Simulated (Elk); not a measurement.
A metal with nuclear charge 45.78 (Rh–Pd)

In a virtual crystal each site holds one averaged atom with a fractional nuclear charge, a model of a random alloy or of doping without local disorder.

Elk 11.2.3 (with local patches), all-electron APW+lo, LDA, scalar-relativistic bands, R·Kmax = 7.5, lmax = 8, energies extrapolated to zero smearing, Fermi–Dirac smearing of 0.054 eV, spheres of 2.42 bohr, meshes bcc 17×17×17, fcc 17×17×17, hcp 16×16×9; all structures at 15.08 Å³/atom, hcp at c/a = 1.62. For eight real non-magnetic metals such differences agreed with a second LAPW code within 2 meV/atom on the same meshes, but the meshes themselves leave up to 10 meV/atom. N(EF) comes from the interpolated density of states. The volume was set, not relaxed.

| structure | E − E(bcc, no spin) (meV/atom) | N(EF), interpolated DOS (states/eV/atom) |
| --- | --- | --- |
| bcc | 0.0 | ? |
| fcc | -78.5 | ? |
| hcp | -38.8 | 2.38 |

(1) Fill in "N(EF), interpolated DOS (states/eV/atom)" for the row "bcc".

(2) What belongs in the row "fcc", column "N(EF), interpolated DOS (states/eV/atom)"?

## Answers

(1) 1.48.

(2) 2.16.

Cost: 3 timed runs behind this needed 25 to 62 s of wall time each, on one thread of Arm Neoverse N1. Launch command: `OMP_NUM_THREADS=1 elk`. The hosts were shared with other jobs.
